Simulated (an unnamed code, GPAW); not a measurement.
## A script for Na₂Te (GLLB-SC)

These are simulated results from GPAW 26.7.0, not measurements. The cell was built from a prototype and was relaxed with r2SCAN in plane waves (unnamed code). Not every such cell is a known phase. All runs are without spin polarisation.

The symmetry is Fm-3m (No. 225, cubic); a = 7.278 Å in the conventional setting, 32.13 Å³ an atom. Around Te lie 8 Na at 3.15 Å; around Na lie 4 Te at 3.15 Å.

GLLB-SC is a model potential. Its fundamental gap is the Kohn-Sham gap plus a derivative discontinuity, which the script evaluates at the band edges among the listed k points. Its total energy isn't variational and serves nothing here.

The script, run.py:

```python
import json
from ase import Atoms
from gpaw import GPAW, PW, FermiDirac

atoms = Atoms(['Te', 'Na', 'Na'],
              cell=[[0.0, 3.639081, 3.639081], [3.639081, -0.0, 3.639081], [3.639081, 3.639081, 0.0]],
              scaled_positions=[[-0.0, 0.0, 0.0], [0.25, 0.25, 0.25], [0.75, 0.75, 0.75]],
              pbc=True)
calc = GPAW(mode=PW(400), xc='GLLBSC', kpts={'size': (4, 4, 4), 'gamma': True},
            occupations=FermiDirac(0.02), maxiter=100, legacy_gpaw=True, txt='gpaw.txt')
atoms.calc = calc
res = {'energy': atoms.get_potential_energy(force_consistent=True)}
res['electrons'] = calc.get_number_of_electrons()
res['k'] = calc.get_ibz_k_points().tolist()
res['levels'] = [calc.get_eigenvalues(kpt=i).tolist() for i in range(len(res['k']))]
points = [[0.0, 0.0, 0.0], [0.5, 0.0, 0.5], [0.625, 0.25, 0.625], [0.375, 0.375, 0.75], [0.5, 0.5, 0.5], [0.5, 0.25, 0.75]]
bands = calc.fixed_density(kpts=points, symmetry='off', nbands=round(res['electrons']) // 2 + 6, convergence={'bands': -2}, txt='bands.txt')
res['points'] = [bands.get_eigenvalues(kpt=i).tolist() for i in range(len(points))]
homo, lumo = bands.get_homo_lumo()
potential = calc.hamiltonian.xc.response.calculate_discontinuity_potential(homo, lumo)
res['discontinuity'] = bands.hamiltonian.xc.response.calculate_discontinuity(potential)
json.dump(res, open('results.json', 'w'))
print('free energy (eV):', round(res['energy'], 5))
```

Command: `python run.py`.

The log gpaw.txt, trimmed of paths, versions and times, then the last line on the terminal. An iter line gives the energy in eV and the logarithms of the changes of orbitals (plane waves alone) and density (c: converged):

```
___ ___ ___ _ _ _
 |   |   |_  | | | |

 | | | | | . | | | |

 |__ |  _|___|_____|  26.7.0
 |___|_|

Input parameters:
  kpts: {gamma: True,
         size: (4, 4, 4)}
  maxiter: 100
  mode: {ecut: 400.0,
         name: pw}
  occupations: {fixmagmom: False,
                name: fermi-dirac,
                width: 0.02}
  xc: GLLBSC

System changes: positions, numbers, cell, pbc, initial_charges, initial_magmoms

Initialize ...

species:
  Te:
    name:    Tellurium
    Z:       52.0
    valence: 6
    core:    46
    charge:  0.0  # [|e|]
    compensation charges:
      type: gauss
      rc: 0.36  # [Å]
      lmax: 2
    cutoffs:
      filter: 2.09  # [Å]
      core: 3.17  # [Å]
    projectors
    | kind |    occ | energy [eV] | rcut [Å] |

    |------|--------|-------------|----------|

    |   5s |  2.000 |     -17.259 |    1.180 |

    |   5p |  4.000 |      -8.515 |    1.196 |

    |    s |        |       9.952 |    1.180 |

    |    p |        |      18.697 |    1.196 |

    |    d |        |       0.000 |    1.238 |

    Using partial waves for Te as LCAO basis

  Na:
    name:    Sodium
    Z:       11.0
    valence: 7
    core:    4
    charge:  0.0  # [|e|]
    compensation charges:
      type: gauss
      rc: 0.37  # [Å]
      lmax: 2
    cutoffs:
      filter: 2.17  # [Å]
      core: 2.51  # [Å]
    projectors
    | kind |    occ | energy [eV] | rcut [Å] |

    |------|--------|-------------|----------|

    |   3s |  1.000 |      -3.912 |    1.201 |

    |   2p |  6.000 |     -30.109 |    1.217 |

    |   3p |  0.000 |      -2.230 |    1.217 |

    |    s |        |      23.299 |    1.201 |

    |    d |        |       0.000 |    1.238 |

    Using partial waves for Na as LCAO basis

Reference energy: -193526.360533  # eV

Spin-paired calculation

Convergence criteria:
 Maximum [total energy] change in last 3 cyles: 0.0005 eV / valence electron
 Maximum integral of absolute [dens]ity change: 0.0001 electrons / valence electron
 Maximum integral of absolute [eigenst]ate change: 4e-08 eV^2 / valence electron
 Maximum number of scf [iter]ations: 100
 (Square brackets indicate name in SCF output, whereas a 'c' in
 the SCF output indicates the quantity has converged.)

Symmetries present (total): 48

  ( 1  0  0)  ( 1  0  0)  ( 1  0  0)  ( 1  0  0)  ( 1  0 -1)  ( 1  0 -1)
  ( 1  0 -1)  ( 1 -1  0)  ( 0  1  0)  ( 0  0  1)  ( 1  0  0)  ( 1 -1  0)
  ( 1 -1  0)  ( 1  0 -1)  ( 0  0  1)  ( 0  1  0)  ( 1 -1  0)  ( 1  0  0)

  ( 1  0 -1)  ( 1  0 -1)  ( 1 -1  0)  ( 1 -1  0)  ( 1 -1  0)  ( 1 -1  0)
  ( 0  1 -1)  ( 0  0 -1)  ( 1  0  0)  ( 1  0 -1)  ( 0 -1  1)  ( 0 -1  0)
  ( 0  0 -1)  ( 0  1 -1)  ( 1  0 -1)  ( 1  0  0)  ( 0 -1  0)  ( 0 -1  1)

  ( 0  1  0)  ( 0  1  0)  ( 0  1  0)  ( 0  1  0)  ( 0  1 -1)  ( 0  1 -1)
  ( 1  0  0)  ( 0  1 -1)  ( 0  0  1)  (-1  1  0)  ( 1  0 -1)  ( 0  1  0)
  ( 0  0  1)  (-1  1  0)  ( 1  0  0)  ( 0  1 -1)  ( 0  0 -1)  (-1  1  0)

  ( 0  1 -1)  ( 0  1 -1)  ( 0  0  1)  ( 0  0  1)  ( 0  0  1)  ( 0  0  1)
  ( 0  0 -1)  (-1  1  0)  ( 1  0  0)  ( 0  1  0)  ( 0 -1  1)  (-1  0  1)
  ( 1  0 -1)  ( 0  1  0)  ( 0  1  0)  ( 1  0  0)  (-1  0  1)  ( 0 -1  1)

  ( 0  0 -1)  ( 0  0 -1)  ( 0  0 -1)  ( 0  0 -1)  ( 0 -1  1)  ( 0 -1  1)
[... 7 lines left out ...]
  (-1  1  0)  (-1  1  0)  (-1  1  0)  (-1  1  0)  (-1  0  1)  (-1  0  1)
  ( 0  1  0)  ( 0  1 -1)  (-1  0  1)  (-1  0  0)  ( 0  0  1)  ( 0 -1  1)
  ( 0  1 -1)  ( 0  1  0)  (-1  0  0)  (-1  0  1)  ( 0 -1  1)  ( 0  0  1)

  (-1  0  1)  (-1  0  1)  (-1  0  0)  (-1  0  0)  (-1  0  0)  (-1  0  0)
  (-1  1  0)  (-1  0  0)  ( 0  0 -1)  ( 0 -1  0)  (-1  1  0)  (-1  0  1)
  (-1  0  0)  (-1  1  0)  ( 0 -1  0)  ( 0  0 -1)  (-1  0  1)  (-1  1  0)

64 k-points: 4 x 4 x 4 Monkhorst-Pack grid + [1/8,1/8,1/8]
8 k-points in the irreducible part of the Brillouin zone
       k-points in crystal coordinates                weights
   0:     0.00000000    0.00000000    0.00000000          1/64
   1:     0.25000000    0.25000000    0.00000000          6/64
   2:     0.25000000    0.25000000    0.25000000          8/64
   3:     0.50000000    0.25000000   -0.25000000          6/64
   4:     0.50000000    0.25000000    0.25000000         12/64
   5:     0.50000000    0.50000000    0.00000000          3/64
   6:     0.50000000    0.50000000    0.25000000         24/64
   7:     0.50000000    0.50000000    0.50000000          4/64

Wave functions: Plane wave expansion
  Cutoff energy: 400.000 eV
  Number of coefficients (min, max): 1724, 1807
  Pulay-stress correction: 0.000000 eV/Ang^3 (de/decut=0.000000)
  Using FFTW library
  ScaLapack parameters: grid=1x1, blocksize=None
  Wavefunction extrapolation:
    Improved wavefunction reuse through dual PAW basis

Occupation numbers: Fermi-Dirac:
  width: 0.0200  # eV

Eigensolver
   Davidson(niter=2)

Densities:
  Coarse grid: 24*24*24 grid
  Fine grid: 48*48*48 grid
  Total Charge: 0.000000

Density mixing:
  Method: separate
  Backend: msr1
  Linear mixing parameter: 0.05
  old densities: 10
  Width of damping distribution: 1.1
  Damping of long wavelength oscillations: 20

Hamiltonian:
  XC and Coulomb potentials evaluated on a 48*48*48 grid
  Using the GLLBSC Exchange-Correlation functional
  External potential:
    NoExternalPotential

XC parameters: GLLBSC functional being used consists of
  -----------------------------------------------------------------------
  | Weight | Module     | Description                                   |

  -----------------------------------------------------------------------
  |  1.000 | SCREENING  | GGA_X_PBE_SOL with 2 nearest neighbor stencil |

  |  1.000 | RESPONSE   | eps=0.0500 eV                                 |

  |  1.000 | XC         | GGA_C_PBE_SOL with 2 nearest neighbor stencil |

  -----------------------------------------------------------------------

Total number of cores used: 1

Number of atoms: 3
Number of atomic orbitals: 18
Number of bands in calculation: 16
Number of valence electrons: 20
Bands to converge: occupied

... initialized

Initializing position-dependent things.

Density initialized from atomic densities
Creating initial wave functions:
  16 bands from LCAO basis set
Positions:
   0 Te     0.000000    0.000000    0.000000    ( 0.0000,  0.0000,  0.0000)
   1 Na     1.819541    1.819541    1.819541    ( 0.0000,  0.0000,  0.0000)
   2 Na     5.458621    5.458621    5.458621    ( 0.0000,  0.0000,  0.0000)

Unit cell:
           periodic     x           y           z      points  spacing
  1. axis:    yes    0.000000    3.639081    3.639081    24     0.1751
  2. axis:    yes    3.639081   -0.000000    3.639081    24     0.1751
  3. axis:    yes    3.639081    3.639081    0.000000    24     0.1751

  Lengths:   5.146438   5.146438   5.146438
  Angles:   60.000000  60.000000  60.000000

Effective grid spacing dv^(1/3) = 0.1910

iter:   1    -9.921167
iter:   2   -10.334049   -1.31  -1.27
iter:   3   -10.211184   -2.16  -1.17
iter:   4    -9.607004   -1.97  -1.22
iter:   5    -9.332575   -2.30  -1.68
iter:   6    -9.205835   -2.80  -1.85
iter:   7    -9.219282   -3.31  -1.74
iter:   8    -9.411914   -3.48  -1.69
iter:   9    -9.372427   -4.30  -1.64
iter:  10    -9.276304   -4.28  -1.67
iter:  11    -9.326371   -4.49  -1.74
iter:  12    -9.231692   -3.10  -1.71
iter:  13    -9.158742   -4.53  -1.99
iter:  14    -9.193848   -4.73  -2.03
iter:  15    -9.280742   -3.91  -2.06
iter:  16    -9.375541   -4.15  -2.44
iter:  17    -9.391468   -4.92  -2.84
iter:  18    -9.393430   -5.63  -3.67
iter:  19    -9.395416c  -6.06  -4.18c
iter:  20    -9.394415c  -6.55  -4.37c
iter:  21    -9.394731c  -7.18  -4.76c
iter:  22    -9.395015c  -7.66c -5.09c

Converged after 22 iterations.

Energy contributions relative to reference atoms: (reference = -193526.360533)

Kinetic:        +23.582168
Potential:      -20.610725
External:        +0.000000
XC:             -11.641884
Entropy (-ST):   -0.000000
Local:           -0.724574
SIC:             +0.000000
--------------------------
Free energy:     -9.395015
Extrapolated:    -9.395015

GLLBSC response reference energy: -0.79690 eV (from HOMO)

Showing only first 2 kpts
 Kpt  Band  Eigenvalues  Occupancy
  0     8     -0.79699    2.00000
  0     9     -0.79699    2.00000
  0    10      2.07783    0.00000
  0    11      5.40743    0.00000

  1     8     -1.09344    2.00000
  1     9     -1.09344    2.00000
  1    10      3.27483    0.00000
  1    11      4.64160    0.00000

Fermi level: -0.09607

Gap: 2.875 eV
Transition (v -> c):
  (s=0, k=0, n=9, [0.00, 0.00, 0.00]) -> (s=0, k=0, n=10, [0.00, 0.00, 0.00])
No difference between direct/indirect transitions

free energy (eV): -9.39502
```

The gap in the log is over the mesh alone; results.json adds the listed points. GLLB-SC gives a gap of 4.51 eV (2.875 eV Kohn-Sham over the listed points plus 1.638 eV discontinuity). On the same cell, plane-wave PBE (unnamed code, 6×6×6 k points and the special points) gives a gap of 2.09 eV and r2SCAN a gap of 2.67 eV; on shared hosts these took about 2.1 and 5.5 core-seconds on the 3-atom cell. Spin-orbit coupling, left out in all these runs, can cut or reorder the gap by tenths of an eV, up to about 1 eV with Pb or Bi.

Spin-orbit coupling is left out, which matters wherever the heavy atoms make up the band edges.
